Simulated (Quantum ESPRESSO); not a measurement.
A run of Quantum ESPRESSO 7.5:

Contents of pw.in:

```
&CONTROL
  calculation = 'scf'
  prefix = 'pwscf'
  outdir = './tmp'
  pseudo_dir = './pseudo'
  tprnfor = .true.
  tstress = .true.
  disk_io = 'low'
/
&SYSTEM
  ibrav = 0
  nat = 2
  ntyp = 2
  ecutwfc = 45
  ecutrho = 360
  nbnd = 18
  occupations = 'smearing'
  smearing = 'mv'
  degauss = 0.01469973
/
&ELECTRONS
  conv_thr = 4d-10
  electron_maxstep = 120
  mixing_beta = 0.5
/
ATOMIC_SPECIES
Pt   195.0840 pt_pbe_v1.4.uspp.F.UPF
Te   127.6000 te_pbe_v1.uspp.F.UPF
CELL_PARAMETERS angstrom
   0.0000000000    3.2450425500    3.2450425500
   3.2450425500    0.0000000000    3.2450425500
   3.2450425500    3.2450425500    0.0000000000
ATOMIC_POSITIONS crystal
Pt     0.0000000000    0.0000000000    0.0000000000
Te     0.2500000000    0.2500000000    0.2500000000
K_POINTS automatic
5 5 5 0 0 0
```

The input scf2.in:

```
&CONTROL
  calculation = 'scf'
  prefix = 'pwscf'
  outdir = './tmp'
  pseudo_dir = './pseudo'
  tprnfor = .true.
  tstress = .true.
  disk_io = 'low'
/
&SYSTEM
  ibrav = 0
  nat = 2
  ntyp = 2
  ecutwfc = 45
  ecutrho = 360
  nbnd = 18
  occupations = 'smearing'
  smearing = 'mv'
  degauss = 0.01469973
/
&ELECTRONS
  conv_thr = 1d-13
  electron_maxstep = 120
  mixing_beta = 0.5
  startingpot = 'file'
  startingwfc = 'file'
/
ATOMIC_SPECIES
Pt   195.0840 pt_pbe_v1.4.uspp.F.UPF
Te   127.6000 te_pbe_v1.uspp.F.UPF
CELL_PARAMETERS angstrom
   0.0000000000    3.2450425500    3.2450425500
   3.2450425500    0.0000000000    3.2450425500
   3.2450425500    3.2450425500    0.0000000000
ATOMIC_POSITIONS crystal
Pt     0.0000000000    0.0000000000    0.0000000000
Te     0.2500000000    0.2500000000    0.2500000000
K_POINTS automatic
5 5 5 0 0 0
```

The input ph.in:

```
phonons of TePt
&INPUTPH
  prefix = 'pwscf'
  outdir = './tmp'
  tr2_ph = 1d-18
  fildyn = 'dyn'
  niter_ph = 90
  alpha_mix(1) = 0.4
/
0.0000000000 0.0000000000 0.0000000000
```

File dynmat.in:

```
&INPUT
  fildyn = 'dyn'
  asr = 'crystal'
  filout = 'dynmat.disp'
  fileig = 'dynmat.eig'
/
```

Potentials or basis: GBRV 1.5 PBE.

The run is started by

```bash
$ OMP_NUM_THREADS=1 pw.x -in pw.in > pw.out
$ OMP_NUM_THREADS=1 pw.x -in scf2.in > scf2.out
$ OMP_NUM_THREADS=1 ph.x -in ph.in > ph.out
$ OMP_NUM_THREADS=1 dynmat.x -in dynmat.in > dynmat.out
```

Hardware: 1 thread of Intel(R) Xeon(R) Platinum 8488C (Sapphire Rapids) (shared host).

**Question.** How long does it take, and how much memory?

**Answer.** Wall time 2.9 min on 1 thread of Intel(R) Xeon(R) Platinum 8488C (Sapphire Rapids), with other jobs on the host, peak memory 0.23 GiB. Counts: scf iterations 17, k pools 1, bands 18, k points 10, g dense 53377.
